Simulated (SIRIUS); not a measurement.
ZrS2:

```
Zr S
1.0
     4.27540    0.00000    0.00000
    -2.13770    3.70261    0.00000
     0.00000    0.00000    3.60900
Zr S
1 2
Cartesian
  2.1377 1.2342 1.8045
  0.0000 0.0000 1.8045
  0.0000 2.4684 0.0000
```

The cell was built by a generator and needn't be a form met in nature.

* Program: SIRIUS 7.10.0
* Task: single point
* Functional: PBE
* Potentials or basis: PseudoDojo 0.4.1 PBE standard (scalar relativistic)
* Cutoff: 915 eV
* Density cutoff: 3659 eV
* k mesh: 7 × 7 × 7
* Occupations: fermi-dirac, width 0.05 eV
* Spin: no spin polarisation

On this cell: pressure 0.0 GPa; largest force under 0.003 eV/Å; band gap on the k mesh 0.22 eV.

The same run follows on a disturbed copy (atoms moved at random, drawn with an rms of 0.05 Å):

```
Zr S
1.0
     4.27540    0.00000    0.00000
    -2.13770    3.70261    0.00000
     0.00000    0.00000    3.60900
Zr S
1 2
Direct
  0.65342 0.32784 0.50393
  0.99882 0.99648 0.49912
  0.33121 0.65749 0.01740
```

Q: What changes?

A: The energy moves by +5.3 meV/atom; pressure 0.2 GPa; largest force 0.540 eV/Å; band gap on the k mesh 0.08 eV.

Forces in eV/Å, atoms in the order of the input:
```
Zr   0.505  0.110  0.056
S   -0.503 -0.195  0.036
S   -0.002  0.085 -0.092
```

Stress tensor (GPa, compression positive):
```
 0.16  2.17  0.08
 2.17  0.09 -0.02
 0.08 -0.02  0.37
```

Caveats: an odd mesh through Γ misses points on the zone boundary, where band edges often lie.

Of two timed runs behind this (PBE single point; inputs of 3 atoms), the shorter took 2.5 min of wall time and the longer 4.5 min, on one thread of Arm Neoverse V2. The hosts were shared with other jobs, which can slow a run.
